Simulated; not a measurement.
This input for ThSeO (PbFCl-type structure) was spoiled on purpose:

```yaml
crystal:
  lattice:
    - [4.038684684, 0.0, 0.0]
    - [0.0, 4.038684684, 0.0]
    - [0.0, 0.0, 7.1029811346]
  atoms:
    - { symbol: Th, position: [0.5, 0.0, 0.1874652538] }
    - { symbol: Th, position: [0.0, 0.5, 0.8125347462] }
    - { symbol: O, position: [0.0, 0.0, 0.0] }
    - { symbol: O, position: [0.5, 0.5, 0.0] }
    - { symbol: Se, position: [0.5, 0.0, 0.6363639263] }
    - { symbol: Se, position: [0.0, 0.5, 0.3636360737] }
basis:
  ecutwfc: "40 Ry/bohr"
  ecutrho_ratio: 4
kpoints:
  mp_grid: { grid: [8, 8, 4] }
hamiltonian:
  xc: pbe
scf:
  occupations: { method: gaussian, width: 0.05 }
  max_iter: 75
output:
  forces: true
  stress: true
```

Launched as:
```sh
dft run input.yaml --threads 4 --pin off --max-ram 6144MiB --backend cpu --events-out ev --progress --plain --runs-dir out
```

Problem. What is wrong with it?

Solution. A cutoff in the wrong unit. Against the sound input: basis.ecutwfc: 420 → "40 Ry/bohr" (the cap on iterations is only a precaution).

What the program printed:

```
Error: YAML parse error: error: line 14 column 12: unknown unit factor `Ry/bohr`
  --> <input>:14:12
   |
```

The input was refused before any iteration. Run time: 0.02 s on 4 threads of Arm Neoverse V2 (shared host), peak memory 0.021 GiB. The run before the change (PBE, 420 eV, 8×8×4 mesh) gave:

```tsv
run	P (GPa)	gap on the mesh (eV)	cell moment (μB)	largest force component (eV/Å)
sound	0.0	0.79	–	0.003
```

The start was a prototype's sites filled with these elements; the Crystallography Open Database holds the compound in this structure.

Of that run: Semilocal functionals underestimate band gaps, commonly by a third or more.
